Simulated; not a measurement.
All numbers below come from an electronic-structure code, DFT PBE, scalar-relativistic, plane waves, PAW. All cells share a 420 eV cutoff and Γ-centred k meshes spaced at most about 0.3 Å⁻¹ (about 0.25 or finer for metals, 2π included). No spin polarisation.

These are static total energies at zero pressure.

Task: Which of these relaxed structures of Mg₂SiN₂ is the lowest in energy?
A.

```
Mg Si N
1.0
     5.80517    0.00000    0.00000
     0.00000    5.80517    0.00000
     0.00000    0.00000    3.06140
Mg Si N
4 2 4
Cartesian
  0.8715 2.0311 1.5307
  4.9337 3.7741 1.5307
  2.0311 4.9337 1.5307
  3.7741 0.8715 1.5307
  0.0000 0.0000 0.0000
  2.9026 2.9026 0.0000
  1.0154 3.9180 0.0000
  4.7898 1.8872 0.0000
  1.8872 1.0154 0.0000
  3.9180 4.7898 0.0000
```

B.

```
Mg Si N
1.0
     2.89363    0.00000    0.00000
    -1.44681    2.50596    0.00000
     0.00000    0.00000    7.46728
Mg Si N
2 1 2
Direct
  0.66667 0.33333 0.33115
  0.33333 0.66667 0.66885
  0.00000 0.00000 0.00000
  0.66667 0.33333 0.86368
  0.33333 0.66667 0.13632
```

Result: B. The other, A, lies 0.44 eV/atom higher. Forms: B P-3m1; A P4/mbm. Counting N atoms around Mg and Si (those within 1.25 times the shortest such distance or 1.15 times the sum of covalent radii; a plus sign parts nearer from farther groups): B has Mg 3, Si 6; A has Mg 2+4, Si 4. Both come from invented guesses.

Cells relaxed within their symmetry can be saddle points. Some structure types and database cells were kept out of the candidates from the start, so a known form may be missing.
